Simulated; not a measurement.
# Formation energy of PaC in the rocksalt structure

Method: PBE, scalar-relativistic; collinear spin; PAW, 420 eV, 12×12×12 k-mesh, Gaussian smearing of 0.05 eV. The datasets are the program's generated set soft_2.

This is a trial structure made by placing the elements on a prototype's sites, so it needn't be the stable form.

Symmetry: Fm-3m, No. 225, cubic system. Conventional cell: a = 5.077 Å, b = 5.077 Å, c = 5.077 Å, α = 90.00°, β = 90.00°, γ = 90.00°. Pa (site symmetry m-3m) is surrounded by 6 C at 2.54 Å. C (site symmetry m-3m) is surrounded by 6 Pa at 2.54 Å. (Shells end 15 % past the nearest neighbour.)

The elements were computed in their standard states with the same datasets, cutoff and functional (metals past bismuth relaxed, though not below 94.5 % of their measured volumes, the rest of the way estimated from pressure and bulk modulus). Total energies depend on the potentials used, so only differences within one code and one set of settings carry meaning.

Energy of the relaxed cell (2 atoms, smearing extrapolated to zero): -13899.691 eV. Elements, in eV/atom: Pa -13647.811, C -250.944.

Problem. What is the formation energy?

Solution. [-13899.691 − (1 × -13647.811 + 1 × -250.944)] / 2 = -0.47 eV/atom, or -45 kJ per mole of atoms.

The value is for 0 K, without zero-point energy. A negative value shows stability against the elements alone, not against other compounds or structures.

The calculation's cell holds 17 valence electrons, an odd number. Without magnetic order each band takes two, so one stays part-filled and the crystal must be a metal. (Only strong correlation, outside this picture, could make a Mott insulator of it.)

Spin–orbit coupling, which matters for such heavy elements, is left out.

Cost: 8 of the runs behind this (inputs of 2 atoms) needed 3.2 to 11 s of wall time each (median 3.3 s), on 2 threads of Intel Xeon Platinum 8488C (Sapphire Rapids). Launch command: `dft run input.yaml --threads 2 --pin off --max-ram 3072MiB --backend cpu --events-out ev --progress --plain --runs-dir out`. The hosts were shared, and the program was a development build.
